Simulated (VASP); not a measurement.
# Na3Sb in VASP: one cell, several levels of theory

The task here is to estimate one member of a computed series from the others.

The runs shown are made with VASP 6.6.1. PAW datasets, plane waves. Spin-unpolarised throughout. Whether this structure exists isn't addressed.

## The cell

The cell comes from an earlier relaxation with r2SCAN in another program.

Space group Fm-3m (No. 225), cubic; a = 7.462 Å in the conventional setting, 25.97 Å³ an atom. Near Na stand 4 Na at 3.23 Å and 4 Sb at 3.23 Å; near Na stand 8 Na at 3.23 Å; near Sb stand 8 Na at 3.23 Å.

Coordinates:

```cif
data_structure
_symmetry_space_group_name_H-M 'Fm-3m'
_symmetry_Int_Tables_number 225
_cell_length_a 7.4617
_cell_length_b 7.4617
_cell_length_c 7.4617
_cell_angle_alpha 90.000
_cell_angle_beta 90.000
_cell_angle_gamma 90.000
_cell_volume 415.44
loop_
_atom_site_label
_atom_site_type_symbol
_atom_site_symmetry_multiplicity
_atom_site_Wyckoff_symbol
_atom_site_fract_x
_atom_site_fract_y
_atom_site_fract_z
_atom_site_occupancy
Na1 Na 8 c 0.25000 0.75000 0.75000 1
Na2 Na 4 b 0.50000 0.00000 0.00000 1
Sb1 Sb 4 a 0.00000 0.00000 0.00000 1
```

The first run:

INCAR reads:

```
ENCUT = 520.000000
SIGMA = 0.020000
EDIFF = 1.00e-07
GGA = PE
PREC = Accurate
IBRION = -1
ISIF = 2
ISMEAR = -1
NBANDS = 21
NELM = 120
NSW = 0
LASPH = .TRUE.
LCHARG = .TRUE.
LELF = .TRUE.
LWAVE = .FALSE.
LREAL = .FALSE.
```

KPOINTS reads:

```
KPOINTS created by Atomic Simulation Environment
0
Gamma
6 6 6
0 0 0
```

KPOINTS_OPT reads:

```
special points
6
Reciprocal
0.0000000000 0.0000000000 0.0000000000 1
0.5000000000 0.0000000000 0.5000000000 1
0.5000000000 0.2500000000 0.7500000000 1
0.3750000000 0.3750000000 0.7500000000 1
0.5000000000 0.5000000000 0.5000000000 1
0.6250000000 0.2500000000 0.6250000000 1
```

POSCAR reads:

```
Na Sb
 1.0000000000000000
     0.0000000000000000    3.7308466765345996    3.7308466765345996
     3.7308466765345996   -0.0000000000000000    3.7308466765345996
     3.7308466765345996    3.7308466765345996   -0.0000000000000000
 Na  Sb
   3   1
Cartesian
  1.8654233382673002  1.8654233382673002  1.8654233382673002
  5.5962700148018998  5.5962700148018989  5.5962700148018989
  3.7308466765346004  3.7308466765346004  3.7308466765346004
 -0.0000000000000000  0.0000000000000000 -0.0000000000000000
```

The run uses the recommended PBE PAW datasets (26 valence electrons a neutral cell).

On the command line:

```
> mpirun -np 1 vasp_std
```

Among the steps run: Single point with PBE; r2SCAN at this geometry; LDA at this geometry; PBEsol; Single point with PBE+SOC.

One of the session's tables, all rows but one given; the rest of the session is left out.

```
  level  gap (eV)  unnamed: gap (eV)
    PBE      0.50              0.50
 r2SCAN         ?                 ?
    LDA      0.37              0.35
 PBEsol      0.47              0.47
PBE+SOC      0.32              0.32
```

Q: Estimate the row for r2SCAN from the others.

**Answer.** gap (eV): 1.16; the unnamed code: gap (eV): 1.14. In the column «gap (eV)» it is the highest.

The gap runs from 0.32 eV (PBE+SOC) to 1.16 eV (r2SCAN). The two programs agree on the gap within 0.03 eV, far less than the spread between functionals. Each program uses its own PAW datasets and cutoff. VASP's cell holds 26 valence electrons and the unnamed code's 42. LDA means the Perdew–Zunger form in VASP and the Perdew–Wang form in the unnamed code.

Time and hardware: 5 timed runs behind this (inputs of 4 atoms) took 36 s to 4.8 min of wall time each (median 47 s), on one MPI rank of Intel Xeon Platinum 8488C. For example: LDA single point, 36 s; PBEsol single point, 37 s; PBE single point, 47 s; r2SCAN single point, 2.4 min. Launch command of the longest: `mpirun -np 1 vasp_ncl`. The times give a sense of scale, and aren't a controlled comparison. The hosts were shared with other jobs, which can slow a run.
